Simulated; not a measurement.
The cell is CaBr2 (2H monolayer); cell and atoms were relaxed with r2SCAN. The sheet's in-plane cell has a = 4.077 Å, b = 4.077 Å (γ = 120.0°), and its outermost atoms lie 3.50 Å apart along the normal. Ca is surrounded by 6 Br at 2.93 Å; Br is surrounded by 3 Ca at 2.93 Å.

```
CELL_PARAMETERS angstrom
4.07719 0.00000 0.00000
-2.03860 3.53095 0.00000
0.00000 0.00000 31.18656
ATOMIC_POSITIONS crystal
Ca 0.33333 0.66667 0.28859
Br 0.66667 0.33333 0.34474
Br 0.66667 0.33333 0.23243
```
Two periodic directions, a and b.

5 runs of the program on this cell differ in the functional (and in the settings that go with it). Levels are in eV from each run's valence top; v1 is the last filled band, c1 the first empty one.

Run A, mean stress -1.6 N/m (compression positive):

| point | v5 | v3 | v1 | c1 | c2 | c3 |
| --- | --- | --- | --- | --- | --- | --- |
| Γ | -0.37 | -0.11 | -0.05 | 4.53 | 5.26 | 5.74 |
| M | -1.54 | -0.57 | 0.00 | 4.03 | 6.18 | 6.57 |
| K | -1.44 | -1.44 | 0.00 | 4.58 | 5.91 | 6.74 |

Run B, mean stress 0.0 N/m (compression positive):

| point | v5 | v3 | v1 | c1 | c2 | c3 |
| --- | --- | --- | --- | --- | --- | --- |
| Γ | -0.38 | -0.11 | -0.07 | 5.44 | 6.03 | 6.42 |
| M | -1.54 | -0.58 | 0.00 | 4.68 | 6.96 | 7.31 |
| K | -1.46 | -1.43 | 0.00 | 5.22 | 6.64 | 7.48 |

Run C, mean stress +0.2 N/m (compression positive):

| point | v5 | v3 | v1 | c1 | c2 | c3 |
| --- | --- | --- | --- | --- | --- | --- |
| Γ | -0.38 | -0.12 | -0.04 | 6.63 | 7.71 | 8.20 |
| M | -1.65 | -0.60 | 0.00 | 6.20 | 8.59 | 9.25 |
| K | -1.59 | -1.52 | 0.00 | 6.83 | 8.44 | 9.30 |

Run D, mean stress +0.4 N/m (compression positive):

| point | v5 | v3 | v1 | c1 | c2 | c3 |
| --- | --- | --- | --- | --- | --- | --- |
| Γ | -0.37 | -0.11 | -0.06 | 4.80 | 5.44 | 5.86 |
| M | -1.51 | -0.57 | 0.00 | 4.23 | 6.33 | 6.70 |
| K | -1.43 | -1.41 | 0.00 | 4.76 | 6.06 | 6.86 |

Run E, mean stress 0.0 N/m (compression positive):

| point | v5 | v3 | v1 | c1 | c2 | c3 |
| --- | --- | --- | --- | --- | --- | --- |
| Γ | -0.38 | -0.11 | -0.06 | 6.06 | 6.85 | 7.28 |
| M | -1.59 | -0.59 | 0.00 | 5.40 | 7.78 | 8.24 |
| K | -1.52 | -1.47 | 0.00 | 5.97 | 7.52 | 8.38 |

**Question.** Match the runs to LDA, PBE, r2SCAN, r2SCANh, PBE0.

**Answer.** A is LDA, B is r2SCAN, C is PBE0, D is PBE, E is r2SCANh. In order of the gap: LDA 4.03, PBE 4.23, r2SCAN 4.68, r2SCANh 5.40, PBE0 6.20 eV.

Values at 0 K without nuclear motion; spin polarisation is off, and the phase may be a hypothetical one.

Spin-orbit coupling is left out.

The stress of a hybrid is loosely converged in these runs.

The meshes of the hybrids are coarse, so their gaps aren't converged to the digits shown.

Wall time of the runs with 3 atoms in the input: LDA single point, 6.2 s on 2 threads; PBE band structure, 8 s on 2 threads; r2SCAN single point, 16 s on 2 threads; r2SCANh single point, 29 s on one NVIDIA H100 GPU, with 2 threads; r2SCAN relaxation, 34 s on one NVIDIA H100 GPU, with 2 threads; PBE relaxation, 40 s on one NVIDIA H100 GPU, with 2 threads; PBE0 single point, 54 s on one NVIDIA H100 GPU, with 2 threads. They ran on 2 threads of AMD EPYC 7R13 (Zen 3), plus one NVIDIA H100 GPU for 4 of the runs. This isn't a like-for-like benchmark. The hosts were shared with other jobs. The program was a development build.
